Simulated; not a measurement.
# PaSi (FeB-type structure)

Computed with an electronic-structure code (plane waves, PAW, 420 eV cutoff): PBE+U (U_eff = 3 eV on Pa 5f), scalar-relativistic, collinear spin, 2×4×4 k-mesh, Gaussian smearing of 0.05 eV. The datasets are the program's generated set soft_2.

```
Pa Si
1.0
     7.83224    0.00000    0.00000
     0.00000    4.04154    0.00000
     0.00000    0.00000    5.84983
Pa Si
4 4
Cartesian
  6.4655 1.0104 0.7173
  2.5494 1.0104 2.2076
  1.3667 3.0312 5.1325
  5.2828 3.0312 3.6422
  -0.3104 1.0104 3.6727
  3.6057 1.0104 5.1021
  8.1426 3.0312 2.1772
  4.2265 3.0312 0.7478
```

The cell came from substitution into a structure type; whether the compound takes it is for experiment to say.

Starting moments: Pa 1.0 μB on each such atom, all parallel.

The open shells were started in several ways at this geometry.

Q: Which starts reach the lowest state found, and how high do the others end?
- carried from the relaxation
- from atoms, symmetry kept, no search for lower states

A: 
| start | above the lowest (meV/atom) | gap on the mesh (eV) | P (GPa) | largest spin moment (μB) | natural occupations | electrons by representation |
| --- | --- | --- | --- | --- | --- | --- |
| carried from the relaxation | 0.0 | metal | -0.2 | 0.94 | Pa1 up: 0.02 0.03 0.03 0.04 0.04 0.06 0.94; Pa1 down: 0.01 0.02 0.02 0.03 0.03 0.03 0.04; Pa2 up: 0.02 0.03 0.03 0.04 0.04 0.06 0.94; Pa2 down: 0.01 0.02 0.02 0.03 0.03 0.03 0.04 | 1.0 in A'' |
| from atoms, symmetry kept, no search for lower states | 212.6 | metal | -7.7 | 0.22 | Pa1 up: 0.04 0.05 0.07 0.09 0.10 0.16 0.20; Pa1 down: 0.04 0.04 0.05 0.06 0.07 0.08 0.12; Pa2 up: 0.04 0.05 0.07 0.09 0.10 0.16 0.20; Pa2 down: 0.04 0.04 0.05 0.06 0.07 0.08 0.12 | 0.4 in A', 0.3 in A'' |

1 of 2 starts end within 2 meV/atom of the lowest state.

Representations are the program's labels for the first open shell's part-filled spin channel, by the site's point group or the nearest higher one; shares under 0.25 are left out.

«from atoms, symmetry kept, no search for lower states» was flagged as a possible saddle point

Of the lowest state: With a Hubbard U or exact exchange the result depends on the state in which the open shell ends, and a lower one can't be excluded. No spin–orbit coupling, a notable omission for heavy elements. Site moments are of spin, integrated over atomic spheres. Outside insulating oxides and halides a U of this size tends to overlocalise the f electrons and swell the cell by several per cent or more; the magnetism that it makes in a metal isn't a prediction either. The k-mesh is coarse, so small energy differences aren't converged.

Timing: of two of the runs behind this (PBE+U single point; inputs of 8 atoms), the shorter took 65 s of wall time and the longer 88 s, on 4 threads (processor not recorded). The program was a development build.
